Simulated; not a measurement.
A free-standing chair-type functionalised monolayer of SiF, relaxed with r2SCAN in a PAW code. The sheet's in-plane cell has a = 3.928 Å, b = 3.928 Å (γ = 120.0°), and its outermost atoms lie 3.93 Å apart along the normal. Si is surrounded by 1 F at 1.61 Å and 3 Si at 2.38 Å; F is surrounded by 1 Si at 1.61 Å.

The axes x, y and z are those of this cell:
```yaml
crystal:
  lattice:
    - [3.92795, 0.00000, 0.00000]
    - [-1.96398, 3.40171, 0.00000]
    - [0.00000, 0.00000, 31.25120]
  atoms:
    - { symbol: Si, position: [0.33333, 0.66667, 0.33131] }
    - { symbol: Si, position: [0.66667, 0.33333, 0.30866] }
    - { symbol: F, position: [0.33333, 0.66667, 0.38282] }
    - { symbol: F, position: [0.66667, 0.33333, 0.25716] }
```
The sheet repeats along a and b alone.

Unstrained: The PBE gap is direct at Γ: 0.603 eV. r2SCAN gives a direct gap of 0.826 eV at Γ. With HSE06 the gap is 1.498 eV and direct, at Γ. Meshes: PBE 12×12×1, r2SCAN 12×12×1, HSE06 6×6×1. Strains are changes of length per length. After each strain the atoms were relaxed again with r2SCAN within the symmetry that the strain leaves, so tilts or polar shifts that break it weren't tested; points keep the names that they have in the unstrained zone. (Calculated; spin-unpolarised; the phase may be known or hypothetical.)

**Question.** Estimate what uniaxial -1.0 % along y, other directions held does to the gap.

**Answer.** PBE: the gap goes from 0.603 to 0.538 eV (-0.065 eV). r2SCAN: the gap goes from 0.826 to 0.758 eV (-0.068 eV). HSE06: the gap goes from 1.498 to 1.435 eV (-0.063 eV). The r2SCAN energy rises by 0.6 meV an atom.

**Question.** Estimate what in-plane biaxial -5.0 % does to the gap.

**Answer.** PBE: the gap goes from 0.603 to 0.128 eV (-0.475 eV); so small a gap is at the limit of these settings. r2SCAN: the gap goes from 0.826 to 0.337 eV (-0.489 eV). HSE06: the gap goes from 1.498 to 1.041 eV (-0.457 eV). The r2SCAN energy rises by 39.5 meV an atom.

**Question.** Estimate what uniaxial +3.0 % along x, other directions held does to the gap.

**Answer.** PBE: the gap goes from 0.603 to 0.570 eV (-0.033 eV). r2SCAN: the gap goes from 0.826 to 0.786 eV (-0.040 eV). HSE06: the gap goes from 1.498 to 1.442 eV (-0.056 eV). The r2SCAN energy rises by 4.9 meV an atom.

**Question.** Apply in-plane biaxial -2.0 %. How far does the gap move, against the unstrained cell?

**Answer.** PBE: the gap goes from 0.603 to 0.464 eV (-0.139 eV). r2SCAN: the gap goes from 0.826 to 0.685 eV (-0.141 eV). HSE06: the gap goes from 1.498 to 1.373 eV (-0.125 eV). The r2SCAN energy rises by 6.1 meV an atom.

The meshes of the hybrids are coarse, so their gaps aren't converged to the digits shown.

For some runs the program warns that the potential is rough where the density is thin, which bears on empty states near the vacuum.

Wall times with 4 atoms in the input: PBE single point (5 runs), 3 to 7 s each; r2SCAN single point (5 runs), 8.6 to 18 s each; HSE06 single point (5 runs), 98 s to 5.2 min each. They ran on 4 threads of Arm Neoverse V1. Launch command: `dft run input.yaml --threads 4 --pin off --max-ram 5529MiB --backend cpu --events-out ev --progress --plain --runs-dir out`. The times give a sense of scale, and aren't a controlled comparison. The hosts were shared with other jobs. The program was a development build.
